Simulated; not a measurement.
# YZn: reading a single point

```
CELL_PARAMETERS angstrom
3.46224 0.00000 0.00000
0.00000 3.46224 0.00000
0.00000 0.00000 3.46224
ATOMIC_POSITIONS crystal
Zn 0.00000 0.00000 0.00000
Y 0.50000 0.50000 0.50000
```

Single point with PBE, no spin polarisation. Cutoff 420 eV, PAW datasets, 10×10×10 Γ-centred k mesh, gaussian filling (width 0.0195 eV).

Describe some of the short contacts.

Zn–Y at 3.00 Å: least valence density 0.16 e/Å³ and ELF 0.19 there. Zn–Zn at 3.46 Å: least valence density 0.14 e/Å³ and ELF 0.55 there. Y–Y at 3.46 Å: least valence density 0.10 e/Å³ and ELF 0.12 there. Both are smooth PAW fields, read partly inside the augmentation spheres.

What is the formation energy?

-0.32 eV an atom against the elements' usual phases (free molecules for gases, crystals otherwise, with no correction for O₂ or N₂), so it is bound against them; other compounds may still compete. Relaxing would lower it.

How is the charge shared?

Bader charges in e: Y +1.29, Zn -1.29. In the mean Y gives up most and Zn takes most.

Is the cell too large or too small?

The pressure is 7.3 GPa (compression positive), so with the atoms held at these fractions the cell would first expand.

What happens at the Fermi level?

It is a metal, with about 2.1 states/eV a cell as the mean within 0.25 eV of the Fermi level, mostly Y d (76 %).

Origin: a known structure type with other elements, at an estimated volume, so it need not be a known compound. Caveats: many states at the Fermi level without spin polarisation, so a magnetic state may lie lower.

The run behind this (2 atoms in its input) took 12 s on one thread (processor not recorded). The program was a development build.
